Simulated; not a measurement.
# Trial structures of Al₂BN₃: starts and ends

Computed with an electronic-structure code, DFT PBE, scalar-relativistic, plane waves, PAW. Settings: cutoff 420 eV, Γ-centred meshes spaced at most about 0.3 Å⁻¹ (2π included), Gaussian smearing. No spin polarisation in the final relaxations.

Each guess was relaxed in cell and atoms at zero pressure, within the symmetry of its start. Temperature and zero-point effects are left out. Coordination counts N atoms around Al and B (those within 1.25 times the shortest such distance or 1.15 times the sum of covalent radii; a plus sign parts nearer from farther groups; a slash parts the counts of unlike sites). For orderings, «n of Z unlike» gives the unlike atoms among the Z nearest shared sites at the start, averaged over those sites.

```tsv
guess	made from	start group	V start (Å³/atom)	end group	V end (Å³/atom)	coordination at the end	gap on mesh (eV)	E over the lowest end (meV/atom)
1	Al/B on rock salt sites, 5.3 of 12 unlike	I4/mmm	11.6	I4/mmm	7.6	Al 6, B 2+4	2.43	577
2	B/Al ordered on a cell of BN	P-6m2	11.6	P-6m2	9.0	Al 3/3+1/3+2, B 3+2	1.61	402
3	B/Al ordered on a cell of BN	P6_3/mmc	11.6	?	?	?	?	?
4	B/Al ordered on a cell of BN	P-62m	11.6	P-62m	15.5	Al 3, B 3	2.44	352
5	Al/B on wurtzite sites, 4.0 of 12 unlike	P3m1	11.6	P3m1	9.2	Al 4, B 1+3	4.31	0
```

Guess 3 as it starts:

Space group P6_3/mmc (No. 194). a = 2.633 Å, b = 2.633 Å, c = 23.264 Å, α = 90.00°, β = 90.00°, γ = 120.00°
| atom | site | symmetry | x | y | z |
| --- | --- | --- | --- | --- | --- |
| Al | 4f | 3m. | 0.6667 | 0.3333 | 0.0833 |
| B | 2c | -6m2 | 0.6667 | 0.3333 | 0.7500 |
| N | 4e | 3m. | 0.0000 | 0.0000 | 0.0833 |
| N | 2b | -6m2 | 0.0000 | 0.0000 | 0.7500 |

**Question.** Predict the end of this guess and its energy over the lowest end.

**Answer.** It ends in space group P6_3/mmc (No. 194), with a = 2.969 Å, c = 27.640 Å, 17.6 Å³/atom and a gap of 2.27 eV. It lies 0.55 eV/atom over the lowest end, above guess 2 and below guess 1. Counting N atoms around Al and B, this end has Al 3, B 3 and the lowest (guess 5) has Al 4, B 1+3.

```
CELL_PARAMETERS angstrom
2.96931 0.00000 0.00000
-1.48466 2.57150 0.00000
0.00000 0.00000 27.64041
ATOMIC_POSITIONS crystal
Al 0.66667 0.33333 0.08139
Al 0.66667 0.33333 0.41861
Al 0.33333 0.66667 0.91861
Al 0.33333 0.66667 0.58139
B 0.66667 0.33333 0.75000
B 0.33333 0.66667 0.25000
N 0.00000 0.00000 0.08148
N 0.00000 0.00000 0.41852
N 0.00000 0.00000 0.75000
N 0.00000 0.00000 0.91852
N 0.00000 0.00000 0.25000
N 0.00000 0.00000 0.58148
```

The zero of energy is the elements' standard structures at the same level (N₂ as a molecule); no fitted shifts are applied.

**Question.** Is the lowest end bound against the elements?

**Answer.** Yes: its formation energy is −1.001 eV/atom. It lies below the elements, which doesn't yet make it stable against other compounds or structures.

Weakly bound directions are ill-defined at this level, which has no dispersion term (P-62m, P6_3/mmc), and this can change margins and order among such cells. Kohn–Sham gaps at this level usually fall short of measured ones. Cells relaxed within their symmetry can be saddle points. A lower structure may well exist outside this small set. Some structure types and database cells were kept out of the candidates from the start, so a known form may be missing.

Time and hardware: 5 of the runs behind this (PBE cell relaxation; inputs of 6 to 12 atoms) took 11 to 39 s of wall time each (median 14 s), on one thread of Intel Xeon 6975P-C (Granite Rapids). Launch command: `dft run input.yaml --threads 1 --pin off --max-ram 2560MiB --backend cpu --events-out ev --progress --plain --runs-dir out`. The hosts were shared with other jobs. The program was a development build.
